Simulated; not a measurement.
Structures of Mg2NCl: which is lowest?

Plane-wave DFT with scalar-relativistic PAW potentials, cutoff 420 eV, Γ-centred meshes chosen by cell and gap, Gaussian smearing with energies taken to zero width. Every cell was relaxed (cell and atoms) in a run of its own, within the symmetry of its start. Functional: PBEsol.

Relaxed structures (starts from databases or built by putting these elements on another compound's sites):
A. P6_3/mmc, 8 atoms in the computed cell, a = 3.263 Å, c = 13.953 Å; sites (symmetry × multiplicity) Mg 3m. × 4, N -6m2 × 2, Cl -3m. × 2; start: built
B. P-3m1, 4 atoms in the computed cell, a = 3.261 Å, c = 6.287 Å; sites (symmetry × multiplicity) Mg 3m. × 2, N -3m. × 1, Cl -3m. × 1; start: built
C. P3m1, 4 atoms in the computed cell, a = 3.312 Å, c = 6.225 Å; sites (symmetry × multiplicity) Mg 3m. × 1 + 3m. × 1, N 3m. × 1, Cl 3m. × 1; start: built

**Question.** Rank them by energy. Could pressure change the order?

**Answer.**
| structure | group | E − E(lowest) (meV/atom) | V (Å³/atom) | gap on mesh (eV) |
| --- | --- | --- | --- | --- |
| C | P3m1 | 0.0 | 14.78 | 2.13 |
| B | P-3m1 | 111 | 14.47 | 1.65 |
| A | P6_3/mmc | 376 | 16.08 | 0.58 |

C is lowest, 111 meV/atom under B. The two lowest differ in volume by under 3 %, too little for a first-order estimate of what pressure does to that pair (other pairs aren't weighed here); with rigid cells even 3 % in favour of the higher one would need about 40 GPa. Other structures may lie lower than all of these, and vibrations aren't counted.

Timing: 3 timed runs behind this (PBEsol cell relaxation; inputs of 4 to 8 atoms) took 9.3 to 74 s of wall time each, on one thread of Arm Neoverse V1. Launch command: `dft run input.yaml --threads 1 --pin off --max-ram 2560MiB --backend cpu --events-out ev --progress --plain --runs-dir out`. The hosts were shared, so the times are rough. The program was a development build.
